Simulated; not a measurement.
# LiMnH3 (P4/mbm)

These are results of DFT PBE, scalar-relativistic, plane waves, PAW, not measurements.

Plane waves to 420 eV, a k mesh through Γ of 8×8×12 on the computed 10-atom cell and Gaussian smearing (0.10 eV); collinear spin from starting moments 0.0 0.0 2.4 2.4 0.0 0.0 0.0 0.0 0.0 0.0 μB.

The structure is relaxed at this level of theory with its symmetry kept, and needn't be the ground state of this composition.

```xyz
10
Lattice="4.6988 0.0000 0.0000 0.0000 4.6988 0.0000 0.0000 0.0000 3.4054" Properties=species:S:1:pos:R:3 pbc="T T T"
Li    0.0000    2.3494    1.7027
Li    2.3494    0.0000    1.7027
Mn    2.3494    2.3494    0.0000
Mn    0.0000    0.0000    0.0000
H     3.8039    1.4545    0.0000
H     3.2442    3.8039    0.0000
H     2.3494    2.3494    1.7027
H     0.8948    3.2442    0.0000
H     1.4545    0.8948    0.0000
H     0.0000    0.0000    1.7027
```

Q: Formation energy from the elements' standard states (uncorrected)?

A: -0.078 eV/atom.

Q: Kohn–Sham band gap?

A: none (metal).

Q: Density of states at the Fermi level?

A: 3.7 states/eV per cell.

Q: Orbital (Löwdin) character within 0.5 eV of the Fermi level?

A: Mn 3d 85 %, unprojected 5 %.

Q: Bader charge by site (e)?

A: Li (2 in the cell) 0.87, Mn (2 in the cell) 0.75, H (4 in the cell) -0.54, H (2 in the cell) -0.55.

Q: Total moment?

A: 5.61 μB per cell.

Q: Moment by site (μB)?

A: Mn3 2.20, Mn4 2.20.

Only this magnetic start was tried.

The cell was found from a structure generator's guess, not taken from experiment. Löwdin shares on free-atom orbitals overweight diffuse shells.

Of two of the runs behind this (inputs of 10 atoms), the shorter needed 4.7 min of wall time and the longer 5 min, on one thread of Arm Neoverse N1. Among them: PBE cell relaxation, 4.7 min. Launch command: `dft run input.yaml --threads 1 --pin off --max-ram 2560MiB --backend cpu --events-out ev --progress --plain --runs-dir out`. The hosts were shared, and the program was a development build.
